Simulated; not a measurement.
# Vibrational response of VO₂

These are results of DFT PBE, scalar-relativistic, plane waves, PAW, not measurements. Settings: 420 eV plane-wave cutoff, Γ-centred 16×16×12 mesh, Fermi-Dirac smearing of 0.15 eV. No spin polarisation. Phonons by linear response, acoustic sum rule imposed.

Relaxed structure:
```
CELL_PARAMETERS angstrom
2.83354 0.00000 0.00000
0.00000 2.83354 0.00000
0.00000 0.00000 3.70646
ATOMIC_POSITIONS crystal
V 0.00000 0.00000 0.03289
O 0.00000 0.00000 0.48171
O 0.50000 0.50000 0.98540
```

The cell was found from a structure generator's guess, not taken from experiment. In a metal, frequencies depend on the k mesh and the smearing, soft modes most.

Optical modes at Γ:
```json
{"frequency (cm⁻¹)": "246", "degeneracy": "2"}
{"frequency (cm⁻¹)": "358", "degeneracy": "1"}
{"frequency (cm⁻¹)": "396", "degeneracy": "2"}
{"frequency (cm⁻¹)": "691", "degeneracy": "1"}
```

All 6 optical modes at Γ are real: no displacement of atoms at fixed cell lowers the energy to second order. Strains and modes at other wave vectors aren't tested by this run.

Time and hardware: the PBE phonon run behind this needed 2.2 min (wall time) on one thread of Intel Xeon Platinum 8375C (Ice Lake), with a peak memory of 1.2 GiB. The host was shared, so the time is rough. The program was a development build.
